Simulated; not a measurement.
Elements on the sites of an ideal zinc blende lattice, at a guessed lattice constant:

```
CELL_PARAMETERS angstrom
-5.41939 -5.41939 0.00000
0.00000 5.41939 5.41939
-5.41939 5.41939 -5.41939
ATOMIC_POSITIONS crystal
B 0.83333 0.16667 0.66667
B 0.33333 0.16667 0.66667
B 0.50000 0.50000 0.00000
B 0.66667 0.83333 0.33333
Al 0.50000 0.00000 0.00000
Al 0.16667 0.33333 0.33333
Al 0.83333 0.66667 0.66667
Al 0.16667 0.83333 0.33333
As 0.33333 0.16667 0.91667
As 0.83333 0.16667 0.91667
As 0.66667 0.33333 0.58333
As 0.16667 0.33333 0.58333
As 0.50000 0.50000 0.25000
As 0.00000 0.50000 0.25000
As 0.33333 0.66667 0.91667
As 0.83333 0.66667 0.91667
As 0.66667 0.83333 0.58333
As 0.16667 0.83333 0.58333
As 0.50000 0.00000 0.25000
As 0.00000 0.00000 0.25000
In 0.00000 0.00000 0.00000
In 0.66667 0.33333 0.33333
In 0.00000 0.50000 0.00000
In 0.33333 0.66667 0.66667
```

Cell and atoms were relaxed without symmetry on coarser meshes and computed once more. All numbers below come from an electronic-structure code, DFT r2SCAN, scalar-relativistic, plane waves, PAW.

Settings: cutoff 500 eV, Γ-centred mesh 4×4×3 on the computed 24-atom cell, Gaussian smearing of 0.02 eV; no spin polarisation.

The relaxation ran on 2×2×2 (shifted) k points with a smearing of 0.1 eV, from sites shaken by 0.02 Å.

Problem. What does the relaxation give?

Solution. A volume of 21.10 Å³/atom and a gap on the mesh of 0.58 eV. It lies 0.15 eV/atom below the elements' standard states (static lattices, no corrections for gases). The atoms leave their sites by 0.24 Å (root mean square) and 0.49 Å at most, and the cell stretches by up to 2.3 % at fixed volume.

```
B Al As In
1.0
    -5.50485   -5.43478    0.02340
    -0.01248    5.42386    5.64426
    -5.48038    5.43371   -5.64162
B Al As In
4 4 12 4
Direct
  0.82447 0.14884 0.64911
  0.33772 0.17465 0.68780
  0.50213 0.50535 0.00370
  0.66925 0.83792 0.32396
  0.50420 0.99696 0.99062
  0.17408 0.32906 0.34123
  0.82117 0.66699 0.66464
  0.17564 0.84691 0.34805
  0.36093 0.20389 0.91330
  0.81355 0.14596 0.86781
  0.64759 0.30634 0.60598
  0.15182 0.29267 0.59648
  0.50681 0.53397 0.23263
  0.01448 0.50821 0.27193
  0.35859 0.65216 0.92808
  0.78453 0.64460 0.91769
  0.68283 0.85695 0.54935
  0.17608 0.87920 0.60925
  0.51160 0.97611 0.24623
  0.97228 0.98765 0.26193
  0.00061 0.00244 0.99478
  0.65233 0.33101 0.33882
  0.99176 0.48681 0.99664
  0.33575 0.66346 0.66084
```

The final mesh leaves forces up to 0.11 eV/Å and stresses up to 0.7 GPa: the relaxation ran on a coarser mesh, so the cell's shape, its bonds and its energy belong partly to that mesh.

The gap is read on a mesh, which can miss the band edges, so it can be too wide.

Cost: 2 runs of about 37 core-minutes in all (earlier runs that led there not counted), on Intel Xeon Processor @ 2.50GHz (Skylake/Cascade Lake) (shared hosts).